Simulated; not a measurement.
Equation of state of ytterbium, dhcp

Level of theory: DFT, revPBE, plane waves (420 eV) with PAW, scalar-relativistic. (PAW data from PBE, frozen cores regenerated.)

The cell is scaled uniformly from the relaxed one, with fractional coordinates and shape fixed. Energies are extrapolated to zero smearing, pressures are those at the given smearing. Magnetic state: spin not included.

```json
{"V (Å³/atom)": "33.531", "E − E₀ (meV/atom)": "30.0", "P (GPa)": "2.55"}
{"V (Å³/atom)": "35.055", "E − E₀ (meV/atom)": "11.7", "P (GPa)": "1.52"}
{"V (Å³/atom)": "36.580", "E − E₀ (meV/atom)": "2.3", "P (GPa)": "0.68"}
{"V (Å³/atom)": "38.104", "E − E₀ (meV/atom)": "0.1", "P (GPa)": "-0.03"}
{"V (Å³/atom)": "39.628", "E − E₀ (meV/atom)": "3.9", "P (GPa)": "-0.62"}
{"V (Å³/atom)": "41.152", "E − E₀ (meV/atom)": "12.8", "P (GPa)": "-1.12"}
{"V (Å³/atom)": "42.676", "E − E₀ (meV/atom)": "25.8", "P (GPa)": "-1.54"}
```

Problem. Fit a third-order Birch-Murnaghan equation.

Solution. V₀ = 37.85 Å³/atom, B₀ = 16.2 GPa, B₀′ = 3.7.

Run times: 7 timed runs behind this (revPBE equation of state; inputs of 4 atoms) needed 6.4 to 12 s of wall time each (median 6.8 s), on 2 threads of Intel Xeon Platinum 8488C (Sapphire Rapids). The hosts were shared, so the times are rough. The program was a development build.
